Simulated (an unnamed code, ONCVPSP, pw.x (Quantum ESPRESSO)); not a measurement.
Equation-of-state test of one ONCV potential (boron)

```json
{
 "Element": "B",
 "Generator": "ONCVPSP 4.0.1.1 (patched build)",
 "Type": "optimised norm-conserving Vanderbilt (ONCV)",
 "Functional": "LDA (Perdew-Wang 92)",
 "Relativity": "scalar-relativistic",
 "Frozen core": "[He]",
 "Valence charge": "3",
 "Reference configuration": "2s2 2p1",
 "Partial waves": "2s: rc 1.40 bohr, ncon 4, nbas 8, qcut 5.6 1/bohr, local; 2p: rc 4.00 bohr, ncon 3, nbas 6, qcut 2.9 1/bohr, 2 projectors, debl 3 Ha; d scattering state at 0.28 Ha: rc 4.35 bohr, ncon 4, nbas 8, qcut 2.2 1/bohr, 2 projectors, debl 3.6 Ha",
 "Local potential": "the s channel",
 "Core correction": "polynomial model core, fcfact 0.4"
}
```

Crystal test: bcc B in pw.x 7.5, no spin, 18³ k-points, Fermi–Dirac smearing 0.01 Ry, cutoffs 50/200 Ry. The reference is all-electron LAPW (unnamed code) with the same functional, mesh and smearing; V0 and B0 come from Birch–Murnaghan fits to the pressures at five volumes. Errors are pseudo minus all-electron; Δ is the rms difference of the E(V) curves that follow from these fits, minima aligned, over ±6 % about the mean V0. Mesh and smearing are coarse, so the numbers serve the comparison and aren't converged zero-temperature values; the lattice is a test structure that the element need not adopt.

```tsv
V (Å³/atom)	P all-electron (GPa)	P pseudo (GPa)
5.642	14.08	351.71
5.791	6.50	247.22
5.939	-0.20	161.79
6.087	-6.10	83.84
6.236	-11.26	18.77
```

All-electron: a0 = 2.281 Å (V0 = 5.93 Å³/atom), B0 = 251.5 GPa.

Pseudopotential: converged, but broken (pressure over 100 GPa off). The pressure does not cross zero within the volumes sampled, so no fit is given. The largest radius (4.35 bohr) exceeds half the bond length (1.87 bohr), so the spheres overlap, which is one possible source of error among others. A pressure error of this size marks a broken potential; the numbers have no physical meaning.

Question: At the middle volume, how do free energy and pressure move when the wave cutoff is lowered (ecutrho kept at four times it)?

Answer:

```json
{"cutoff (Ry)": "22", "shift of F (meV/atom)": "+298.6", "shift of P (GPa)": "+8.51"}
{"cutoff (Ry)": "30", "shift of F (meV/atom)": "+111.3", "shift of P (GPa)": "-8.63"}
{"cutoff (Ry)": "40", "shift of F (meV/atom)": "+23.0", "shift of P (GPa)": "-1.59"}
```

Input at the middle volume:

```
&control
  calculation='scf', prefix='x', pseudo_dir='./', outdir='./tmp', tstress=.true., disk_io='none'
/
&system
  ibrav=0, nat=1, ntyp=1, ecutwfc=50, ecutrho=200, nbnd=8,
  occupations='smearing', smearing='fd', degauss=0.01
/
&electrons
  conv_thr=1e-09, mixing_beta=0.4, electron_maxstep=70
/
ATOMIC_SPECIES
B 1.0 B.UPF
CELL_PARAMETERS angstrom
  -1.14082171 1.14082171 1.14082171
  1.14082171 -1.14082171 1.14082171
  1.14082171 1.14082171 -1.14082171
ATOMIC_POSITIONS crystal
B 0.0000 0.0000 0.0000
K_POINTS automatic
18 18 18 0 0 0
```

```bash
pw.x < B.scf.in > B.scf.out
```

Lines of the output:

```
Message from routine setup:
     using ibrav=0 with symmetry is DISCOURAGED, use correct ibrav instead
     lattice parameter (alat)  =       3.7340  a.u.
     unit-cell volume          =      40.0784 (a.u.)^3
     number of electrons       =         3.00
     number of Kohn-Sham states=            8
     kinetic-energy cutoff     =      50.0000  Ry
     charge density cutoff     =     200.0000  Ry
     scf convergence threshold =      1.0E-09
     Exchange-correlation= SLA  PW   NOGX NOGC
     number of k points=   195  Fermi-Dirac smearing, width (Ry)=  0.0100
     iteration #  1     ecut=    50.00 Ry     beta= 0.40
     total energy              =      -5.22299539 Ry
     estimated scf accuracy    <       0.01229236 Ry
     iteration #  2     ecut=    50.00 Ry     beta= 0.40
     total energy              =      -5.22113926 Ry
     estimated scf accuracy    <       0.00417115 Ry
     iteration #  3     ecut=    50.00 Ry     beta= 0.40
     total energy              =      -5.22122148 Ry
     estimated scf accuracy    <       0.00000028 Ry
     iteration #  4     ecut=    50.00 Ry     beta= 0.40
     c_bands:  1 eigenvalues not converged
     c_bands:  1 eigenvalues not converged
     total energy              =      -5.22122357 Ry
     estimated scf accuracy    <       0.00000046 Ry
     iteration #  5     ecut=    50.00 Ry     beta= 0.40
     total energy              =      -5.22122356 Ry
     estimated scf accuracy    <          4.7E-09 Ry
     iteration #  6     ecut=    50.00 Ry     beta= 0.40
     total energy              =      -5.22122358 Ry
     estimated scf accuracy    <       0.00000007 Ry
     iteration #  7     ecut=    50.00 Ry     beta= 0.40
     the Fermi energy is    17.2054 ev
!    total energy              =      -5.22122358 Ry
     estimated scf accuracy    <          8.0E-12 Ry
     smearing contrib. (-TS)   =      -0.00052054 Ry
     The total energy is F=E-TS. E is the sum of the following terms:
     one-electron contribution =       5.17202978 Ry
     hartree contribution      =       0.00708599 Ry
     xc contribution           =      -2.80345446 Ry
     ewald contribution        =      -7.59636435 Ry
     convergence has been achieved in   7 iterations
          total   stress  (Ry/bohr**3)                   (kbar)     P=     1617.87
     Message from routine punch:
     Nothing written, as per user request (disk_io='none')
```

The run at the middle volume (195 k-points, 7 iterations) took about 10 s on one core of a shared host (Neoverse-N1, 64 threads, 124 GiB, load 61).
